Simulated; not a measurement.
Theory: DFT PBE, scalar-relativistic, plane waves, PAW. All cells share a 420 eV cutoff and Γ-centred k meshes spaced at most about 0.3 Å⁻¹ (about 0.25 or finer for metals, 2π included). Cells run with spin keep no moment; the others have no spin polarisation.

These are static total energies at zero pressure.

Compare these two cells of IrPt2, each relaxed at this level.

A.

```yaml
crystal:
  lattice:
    - [2.77936, 0.00000, 0.00000]
    - [-1.38968, 2.40699, 0.00000]
    - [0.00000, 0.00000, 13.68599]
  atoms:
    - { symbol: Ir, position: [0.33333, 0.66667, 0.92180] }
    - { symbol: Ir, position: [0.66667, 0.33333, 0.07820] }
    - { symbol: Pt, position: [0.00000, 0.00000, 0.24355] }
    - { symbol: Pt, position: [0.33333, 0.66667, 0.41442] }
    - { symbol: Pt, position: [0.66667, 0.33333, 0.58558] }
    - { symbol: Pt, position: [0.00000, 0.00000, 0.75645] }
```

B.

```yaml
crystal:
  lattice:
    - [2.79533, 0.00000, 0.00000]
    - [-1.39766, 2.42082, 0.00000]
    - [0.00000, 0.00000, 6.76420]
  atoms:
    - { symbol: Ir, position: [0.00000, 0.00000, 0.00000] }
    - { symbol: Pt, position: [0.33333, 0.66667, 0.32843] }
    - { symbol: Pt, position: [0.66667, 0.33333, 0.67157] }
```

Question: Which form is favoured at zero pressure, and by what margin per atom?

Answer: A is lower, by 51 meV/atom. A has Ir and Pt ordered on fcc sites, space group P-3m1 (No. 164), 15.3 Å³/atom and no gap on its mesh; B has Ir and Pt ordered on fcc sites, space group P-3m1 (No. 164), 15.3 Å³/atom and no gap. In A, Ir is surrounded by 9 Ir at 2.68–2.78 Å and 3 Pt at 2.77 Å; Pt on its first site has 3 Ir at 2.77 Å and 9 Pt at 2.78–2.84 Å; Pt on its second site is surrounded by 12 Pt at 2.78–2.84 Å. In B, Ir is surrounded by 6 Pt at 2.75 Å and 6 Ir at 2.80 Å; Pt has 3 Ir at 2.75 Å and 9 Pt at 2.80–2.83 Å. Both come from invented guesses.

Spin–orbit coupling, which can matter for Ir and Pt, is left out. Cells relaxed within their symmetry can be saddle points.
